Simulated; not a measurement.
## Relaxation: VF2

Run with:

```bash
dft run input.yaml --threads 2 --pin off --max-ram 4096MiB --backend cpu --events-out ev --progress --plain --runs-dir out
```

input.yaml:

```yaml
crystal:
  lattice:
    - [5.02092999, 0.0, 0.0]
    - [0.0, 5.02092999, 0.0]
    - [0.0, 0.0, 3.30051675]
  atoms:
    - { symbol: V, position: [0.0, 0.0, 0.0], spin: 3.0 }
    - { symbol: V, position: [0.5, 0.5, 0.5], spin: -3.0 }
    - { symbol: F, position: [0.304, 0.304, 0.0] }
    - { symbol: F, position: [0.696, 0.696, 0.0] }
    - { symbol: F, position: [0.804, 0.196, 0.5] }
    - { symbol: F, position: [0.196, 0.804, 0.5] }
kpoints:
  mp_grid: { grid: [5, 5, 7], shift: [0, 0, 0] }
magnetization:
  spin_polarized: true
scf:
  occupations: { method: fermi_dirac }
  lower_state_search: "off"
hamiltonian:
  pseudopotentials: { kind: paw }
  xc: pbe
  hubbard:
    projectors: all-electron-ortho-atomic
    sites: [{ species: V, l: d, u_eff: 6.45 }]
basis:
  ecutwfc: 420
  fft_grid_basis: typed
relax:
  max_steps: 80
  f_tol: 0.03
output:
  forces: true
  stress: true
  eigenvalues: true
  bader: true
  populations: true
  elf: true
  write_potential: true
  volumetric_format: npy
  dos:
    e_range: [-12, 8]
    de: 0.05
    projected: { site_lists: { F: [F], V: [V] } }
checkpoint:
  read: saved_state
```

The saved state is a converged single point of the same cell, the lowest of several starts, with its larger moments on V1 up, V2 down.

Steps:

| step | ΔF (meV/atom) | max force (eV/Å) | SCF iterations | step was |
| --- | --- | --- | --- | --- |
| 1 | 0.0 | 0.037 | 10 | accepted |
| 2 | -0.1 | 0.021 | 5 | accepted |

Step 1, with forces in eV/Å:

```xyz
6
Lattice="5.021 0.000 0.000 0.000 5.021 0.000 0.000 0.000 3.301" Properties=species:S:1:pos:R:3:forces:R:3 pbc="T T T" step=1
V     0.000    0.000    0.000    0.000    0.000    0.000
V     2.510    2.510    1.650    0.000    0.000    0.000
F     1.526    1.526    0.000    0.037    0.037    0.000
F     3.495    3.495    0.000   -0.037   -0.037    0.000
F     4.037    0.984    1.650    0.037   -0.037    0.000
F     0.984    4.037    1.650   -0.037    0.037    0.000
```

Step 2, with forces in eV/Å:

```xyz
6
Lattice="5.021 0.000 0.000 0.000 5.021 0.000 0.000 0.000 3.301" Properties=species:S:1:pos:R:3:forces:R:3 pbc="T T T" step=2
V     0.000    0.000    0.000    0.000    0.000    0.000
V     2.510    2.510    1.650    0.000    0.000    0.000
F     1.528    1.528    0.000    0.021    0.021    0.000
F     3.493    3.493    0.000   -0.021   -0.021    0.000
F     4.039    0.982    1.650    0.021   -0.021    0.000
F     0.982    4.039    1.650   -0.021    0.021    0.000
```

| Property | Result |
| --- | --- |
| Free energy lowered by | 0.1 meV/atom |
| Final pressure | -0.87 GPa |
| SCF cycles on the path | 2 |
| Gap on the mesh | 4.42 eV |
| Total moment | 0.00 μB |

Caveats: the SCF threshold is loose for a stress.

It ran for 41 s of wall time on 2 CPU thread(s) of a shared host, from a saved density.
